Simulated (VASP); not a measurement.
Set up this calculation in VASP 6.6.1, as the native input.

```
Task                   : work function
Functional             : PBE
Dispersion             : D3(BJ)
Potentials or basis    : VASP PAW PBE potentials, release 64 (Ba_sv, S)
Cutoff                 : 520 eV
k mesh                 : 6 × 4 × 1
Occupations            : gaussian, width 0.03 eV
Spin                   : no spin polarisation
Dipole correction      : yes
Further INCAR settings : ALGO = Fast; EDIFF = 1e-07
```

The structure of BaS lies in POSCAR:

```
BaS                                     
1.0
    4.5175920900      0.0000000000      0.0000000000
    0.0000000000      6.3888400000      0.0000000000
    0.0000000000      0.0000000000     29.8115264900
  Ba              S             
     8     8
Direct
     0.0000000000000000    0.0000000000000000    0.2380359993671624
     0.5000000000000000    0.5000000000000000    0.3079490315222329
     0.0000000000000000    0.0000000000000000    0.3866825020889696
     0.5000000000000000    0.5000000000000000    0.4618451476845987
     0.0000000000000000    0.0000000000000000    0.5381548523154013
     0.5000000000000000    0.5000000000000000    0.6133208579110312
     0.0000000000000000    0.0000000000000000    0.6920509684777671
     0.5000000000000000    0.5000000000000000    0.7619640006328376
     0.0000000000000000    0.5000000000000000    0.2379897460186843
     0.5000000000000000    0.0000000000000000    0.3071053573001744
     0.0000000000000000    0.5000000000000000    0.3876485069562962
     0.5000000000000000    0.0000000000000000    0.4608199015146984
     0.0000000000000000    0.5000000000000000    0.5391800984853019
     0.5000000000000000    0.0000000000000000    0.6123548530437046
     0.0000000000000000    0.5000000000000000    0.6928946426998256
     0.5000000000000000    0.0000000000000000    0.7620102539813158
```

The cell was built by a generator and needn't be a form met in nature.

One way to write it, as run:

INCAR

```
ALGO = Fast
DIPOL = 0.5 0.5 0.500
EDIFF = 1E-7
ENCUT = 520
GGA = PE
IDIPOL = 3
ISIF = 2
ISMEAR = 0
IVDW = 12
LASPH = T
LCHARG = T
LDIPOL = T
LELF = T
LREAL = F
LVACPOTAV = T
LVHAR = T
LWAVE = F
NELM = 100
PREC = Accurate
SIGMA = 0.03
```

KPOINTS

```
k-points
0
Gamma
  6 4 1
```

Potentials or basis: VASP PAW PBE potentials, release 64 (Ba_sv, S).

The run is started by

```bash
$ cat potpaw_PBE.64/Ba_sv/POTCAR potpaw_PBE.64/S/POTCAR > POTCAR
$ mpirun -np 1 vasp_std > vasp.out
```

It gave:

* Largest force: 0.006 eV/Å
* Band gap on the k mesh: 1.74 eV, indirect (least direct gap 1.79 eV)
* Dispersion energy per atom: -0.237 eV
* Ionisation potential of the upper face: 3.79 eV

Caveat: spin-orbit coupling is left out, which moves the levels of the heavy elements.

Wall time 28 min on 1 thread of Intel(R) Xeon(R) 6975P-C (Granite Rapids), with other jobs on the host, peak memory 1.1 GiB.
